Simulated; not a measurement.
## Structure optimisation: iron, diamond

The calculation used DFT, r2SCAN, plane waves (500 eV) with PAW, scalar-relativistic. The PAW files were generated under PBE, with cores re-solved for the functional.

k-point mesh 11×11×11, Fermi-Dirac smearing 0.1 eV, no spin polarisation. Cell and atoms relax.

Starting structure:

```yaml
crystal:
  lattice:
    - [0.0, 2.514509054, 2.514509054]
    - [2.514509054, 0.0, 2.514509054]
    - [2.514509054, 2.514509054, 0.0]
  atoms:
    - { symbol: Fe, position: [0.125, 0.125, 0.125] }
    - { symbol: Fe, position: [0.875, 0.875, 0.875] }
hamiltonian:
  xc: r2scan
  pseudopotentials:
    kind: paw
    paw:
      Fe: "pseudopotentials/Fe.paw"
basis:
  ecutwfc: 500
  fft_grid_basis: typed
kpoints:
  mp_grid: { grid: [11, 11, 11], shift: [0, 0, 0] }
magnetization:
  spin_polarized: false
scf:
  occupations: { method: fermi_dirac, width: 0.1 }
relax:
  max_steps: 60
  f_tol: 0.01
  cell: {}
```

Problem. What cell does the relaxation end in?

Solution. Fd-3m with a = 4.812 Å; 13.93 Å³ per atom against 15.90 at the start (-12.4 %).

Problem. How much energy does the relaxation gain?

Solution. 117.8 meV per atom.

Spin polarisation is off here; a magnetic state may lie lower.

Run time: the r2SCAN relaxation behind this (2 atoms in its input) took 50 s on one thread of Intel Xeon Platinum 8259CL (Skylake/Cascade Lake). Launch command: `dft run input.yaml --threads 1 --pin off --max-ram 3584MiB --backend cpu --events-out ev --progress --plain --runs-dir out`. The host was shared with other jobs. The program was a development build.
